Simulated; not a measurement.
Theory: DFT PBE, scalar-relativistic, plane waves, PAW. Settings: cutoff 420 eV, Γ-centred meshes spaced at most about 0.3 Å⁻¹, and about 0.25 Å⁻¹ or finer for metals (2π included), Gaussian smearing. No spin polarisation.

These are static total energies at zero pressure.

Compare these two cells of Zr2TiS4, each relaxed at this level.

A. Space group P4/mmm (No. 123), tetragonal, a = 5.116 Å, c = 5.089 Å. Zr is surrounded by 6 S at 2.54–2.56 Å, 4 Ti at 3.61 Å and 4 Zr at 3.62 Å; around Ti lie 6 S at 2.54–2.56 Å and 8 Zr at 3.61 Å; S on a site of symmetry 4/mmm is surrounded by 2 Ti at 2.54 Å and 4 Zr at 2.56 Å; around S on a second site of symmetry 4/mmm lie 4 Zr at 2.56 Å; S on a site of symmetry mmm has 2 Zr at 2.54 Å and 2 Ti at 2.56 Å.

B. Space group Pbam (No. 55), orthorhombic, a = 6.426 Å, b = 11.942 Å, c = 3.489 Å. Zr has 6 S at 2.51–2.67 Å, 2 Zr at 3.22 Å and 2 Ti at 3.37 Å; Ti is surrounded by 6 S at 2.49–2.55 Å and 4 Zr at 3.37 Å; around S on its first site lie 1 Ti at 2.55 Å and 4 Zr at 2.59–2.66 Å; S on its second site is surrounded by 2 Ti at 2.49 Å, 1 Zr at 2.51 Å and 1 Zr at 2.67 Å.

**Question.** Which is lower in energy, and by how much?

**Answer.** B is lower, by 98 meV/atom. A has space group P4/mmm (No. 123), 19.0 Å³/atom and no gap on its mesh; B has space group Pbam (No. 55), 19.1 Å³/atom and no gap. Both come from invented guesses.

Cells relaxed within their symmetry can be saddle points.
